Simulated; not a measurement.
2 distorted cells of ZrOs, built from the rock-salt structure (cell doubled). Level of theory: DFT, PBE, all-electron full-potential LAPW, scalar-relativistic, point nucleus. k-points 1×3×3 Γ-centred, Fermi–Dirac smearing of 0.15 eV. The mesh is coarse, so the numbers hold for this sampling and aren't converged over the zone. For a metal, stress, forces and moments on so few k-points can be far from the converged ones. No spin polarisation.

Problem. Rank the cells by free energy an atom on this mesh, lowest first.
A.
16.43 Å³ an atom
```
CELL_PARAMETERS angstrom
-5.00770 -0.10840 4.92451
0.10503 2.65504 2.51309
-2.44015 2.54051 0.00950
ATOMIC_POSITIONS crystal
Os 0.16586 0.38488 0.17310
Zr 0.38020 0.86662 0.75989
Os 0.62572 0.41220 0.25098
Zr 0.89272 0.93697 0.63792
```
B.
20.73 Å³ an atom
```
CELL_PARAMETERS angstrom
-5.57320 0.23822 5.59258
-0.01971 2.86501 2.89569
-2.73957 2.71858 0.16614
ATOMIC_POSITIONS crystal
Os 0.42370 0.21694 0.83539
Zr 0.66016 0.76446 0.38090
Os 0.93525 0.17526 0.87545
Zr 0.19012 0.74246 0.32276
```

Solution. B (lowest), A (+0.60 eV an atom).

From the lowest up, pressure and r.m.s. force: -1.7 GPa, 1.51 eV/Å; 50.1 GPa, 3.05 eV/Å.
